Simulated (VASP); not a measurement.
Crystal: NaCrO2.

```
Na Cr O
1.0
     1.49906    0.86548    5.44216
    -1.49906    0.86548    5.44216
     0.00000   -1.73096    5.44216
Na Cr O
1 1 2
Direct
  0.50000 0.50000 0.50000
  0.00000 0.00000 0.00000
  0.26670 0.26670 0.26670
  0.73330 0.73330 0.73330
```

The cell was built by a generator and isn't the measured one.

```yaml
Program: VASP 6.6.1
Task: relaxation of cell and atoms
Functional: PBE
Potentials_or_basis: VASP PAW PBE potentials, release 64 (Na_pv, Cr_pv, O)
Cutoff: 600 eV
k_mesh: 7 × 7 × 7
Occupations: fermi-dirac, width 0.05 eV
Spin: collinear spin, ferromagnetic start
Starting_moments: "[0.0, 3.0, 0.0, 0.0] μB"
```

At the start: pressure -1.9 GPa; volume 10.59 Å³/atom.

Question: How do energy, volume and symmetry change on relaxing?

Answer: Over 10 steps the energy falls by 7.1 meV/atom and the volume is 10.52 Å³/atom (-0.6 %); space group R-3m (No. 166, to 0.05 Å); moment 3.00 μB per cell.

Step by step:
```
step  energy change (eV)  largest force (eV/Å)  pressure (GPa)  volume (Å³)
   1              0.0000                0.4978           -1.88        42.36
   2             -0.0232                0.0749            2.03        41.60
   3             -0.0235                0.0188            1.69        41.67
   4             -0.0285                0.0096           -0.16        42.17
   5             -0.0285                0.0088           -0.07        42.15
   6             -0.0285                0.0092           -0.02        42.14
   7             -0.0285                0.0060           -0.01        42.12
   8             -0.0285                0.0085            0.00        42.07
   9             -0.0285                0.0059           -0.01        42.09
  10             -0.0285                0.0039           -0.02        42.09
```

Final structure:
```yaml
crystal:
  lattice:
    - [1.51055, 0.87211, 5.32524]
    - [-1.51055, 0.87211, 5.32524]
    - [0.00000, -1.74423, 5.32524]
  atoms:
    - { symbol: Na, position: [0.50000, 0.50000, 0.50000] }
    - { symbol: Cr, position: [0.00000, 0.00000, 0.00000] }
    - { symbol: O, position: [0.26818, 0.26818, 0.26818] }
    - { symbol: O, position: [0.73182, 0.73182, 0.73182] }
```

Caveat: a cell with one magnetic atom can't hold antiferromagnetic order, which such compounds often take.

Time and hardware: the PBE cell relaxation behind this (4 atoms in its input) took 12 min (wall time) on one MPI rank of Intel Xeon 6975P-C (Granite Rapids). The command was `mpirun -np 1 vasp_std > vasp.out`. The host was shared with other jobs, which can slow a run.
